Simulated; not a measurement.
Input

```yaml
crystal:
  lattice:
    - [2.8294712202, 0.0, 0.0]
    - [-1.4147356101, 2.450393956, 0.0]
    - [0.0, 0.0, 9.3713287236]
  atoms:
    - { symbol: Al, position: [1.0, 0.0, 1.0] }
    - { symbol: Al, position: [1.0, 0.0, 0.5] }
    - { symbol: Al, position: [0.3333333333, 0.6666666667, 0.25] }
    - { symbol: Al, position: [0.6666666667, 0.3333333333, 0.75] }
hamiltonian:
  xc: pbesol
  pseudopotentials:
    kind: paw
    paw:
      Al: "pseudopotentials/Al.paw"
basis:
  ecutwfc: 420
  fft_grid_basis: typed
kpoints:
  mp_grid: { grid: [14, 14, 4], shift: [0, 0, 0] }
magnetization:
  spin_polarized: false
scf:
  occupations: { method: fermi_dirac, width: 0.1 }
  lower_state_search: "off"
output:
  stress: true
```

Terminal output

```
Warning: the record states the generating functional pbe (its physics header spells it `PBE`), which answers neither for hamiltonian.xc's functional nor for the pbesol family's — results may be inconsistent (PPs are generated against a specific XC)
Engine: dft, aarch64-unknown-linux-gnu
Pseudopotentials: kind: paw
Pseudopotential: Al, paw, valence charge 3, recommended cutoff 420 eV (normal) 
Functional definition: PBEsol
  exchange = pbesol_x
  correlation = pbesol_c
Crystal: 4 atoms, lattice volume = 64.974 Å³
Basis set: ecut = 420 eV, 1279 PW (Γ)
Bands: 10, of which v1, the nominal top of the filled ones, is band 6 counted from 1 (5 counted from 0)
Symmetry: 24 space group operations
Space group: P63/mmc (ITA 194), of the structure as read, at distance tolerance 4.0e-5 Å
k-points: 72 of 784
Non-local potential: Al, projectors of the file, l = 0: 2, l = 1: 2, l = 2: 1
PAW form: soft (Blöchl's): semilocal exchange-correlation on the pseudo side does not see the compensation charge
PAW frozen core: Al, regenerated for the run's functional, and the local potential with it (the file was generated under x = pbe(κ = 0.804, μ = 0.2195149727645171), c = pbe(β = 0.06672455060314922))
PAW one-centre angular grid: Al, 110 points (default); XC on 64 Gauss nodes
Initial density: superposition of atomic densities (neutral atoms: chi_scale 0, normalization atom), corrected by the library's trained network
Initial wavefunctions: pseudopotential atomic-orbital guess
Functional: x = pbesol(κ = 0.804, μ = 0.12345679012345678), c = pbesol(β = 0.046)
SCF iter   1: F=—  HF=-2098.164172 eV  |F-HF|=—  |Δ(HF+E_count)|=         —  Δρ=1.17e-3  dr2=8.21e-4  ethr=1.77e-3  ⟨swp⟩=6.9  Hψ=13785  notcnv=0  defer=15
automatic band count: the SCF goes on with 14 bands, as 10 were too few: the levels above may hold too much charge
SCF iter   2: F=—  HF=-2098.164094 eV  |F-HF|=—  |Δ(HF+E_count)|=   7.76e-5  Δρ=7.10e-4  dr2=3.29e-4  ethr=6.84e-6  ⟨swp⟩=1.3  Hψ=1624  notcnv=0  defer=15
SCF iter   3: F=—  HF=-2098.164038 eV  |F-HF|=—  |Δ(HF+E_count)|=   5.60e-5  Δρ=6.54e-5  dr2=7.85e-6  ethr=2.74e-6  ⟨swp⟩=2.0  Hψ=1209  notcnv=0  defer=15
SCF iter   4: F=—  HF=-2098.164036 eV  |F-HF|=—  |Δ(HF+E_count)|=   1.73e-6  Δρ=2.20e-5  dr2=2.06e-7  ethr=6.55e-8  ⟨swp⟩=2.1  Hψ=1177  notcnv=0  defer=15
iter 5 did not close the SCF: its close was put off for the readings that it lacked (scf_convergence_deferred on its scf_iter line)
SCF iter   5: F=-2098.164036 eV  HF=-2098.164036 eV  |F-HF|=4.92e-9  |Δ(HF+E_count)|=   4.66e-8  Δρ=3.03e-6  dr2=9.43e-9  ethr=1.71e-9  ⟨swp⟩=2.2  Hψ=1356  notcnv=0  defer=15
SCF iter   6: F=-2098.164036 eV  HF=-2098.164036 eV  |F-HF|=3.52e-10  |Δ(HF+E_count)|=   1.54e-9  Δρ=7.50e-7  dr2=6.00e-10  ethr=7.86e-11  ⟨swp⟩=2.0  Hψ=2590  notcnv=0
SCF 1 converged in 6 iterations: F = -2098.164036 eV  dr2 = 6.00e-10
SCF converged after 6 iterations
Free energy (F): -2098.164036 eV
Harris-Foulkes:  -2098.164036 eV  (|F-HF|=3.52e-10)
Internal energy: -2098.111228 eV  (E = F + TS)
E sigma→0 (E₀):  -2098.137632 eV
Entropy (-TS):   -0.052808 eV (-13.202 meV/atom)
Fermi energy:    8.058689 eV
--- Per-component energies (eV) ---
  E_band       = 43.076779
  E_kinetic    = 92.229609
  E_local      = 40.009366  (includes V_loc(G=0)·N_el)
  E_nonlocal   = 41.663993
  E_hartree    = 0.412804
  E_xc         = -157.998090
  E_vxc        = -117.118854  (∫ρ·V_xc dr)
  E_paw        = -1818.919446  (= ΣΔE_a)
  E_vpaw       = -14.532936  (= ΣTr[D̂ρ^β])
  E_aug_tail   = -0.000010  (compensation charges beyond the density's cutoff)
  E_ewald      = -295.586010
  E_core_change = 0.076556  (= ΣΔE_core)
  E_smearing   = -0.052808  (= −TS)
  E_closure    = 0.000000  (closes the sum)
  Σ components = -2098.164036   (vs F -2098.164036, Δ=0.00e0)
--- Stress (GPa, compression-positive) ---
       -0.145559       0.000000       0.000000
        0.000000      -0.145559       0.000000
        0.000000       0.000000       0.212851
  P = ⅓ Tr σ = -0.0261 GPa (-0.261 kbar)
```

Timing: the PBEsol equation of state behind this (4 atoms in its input) took 2.2 s of wall time on 2 threads of Arm Neoverse V1. The host was shared, and the program was a development build.
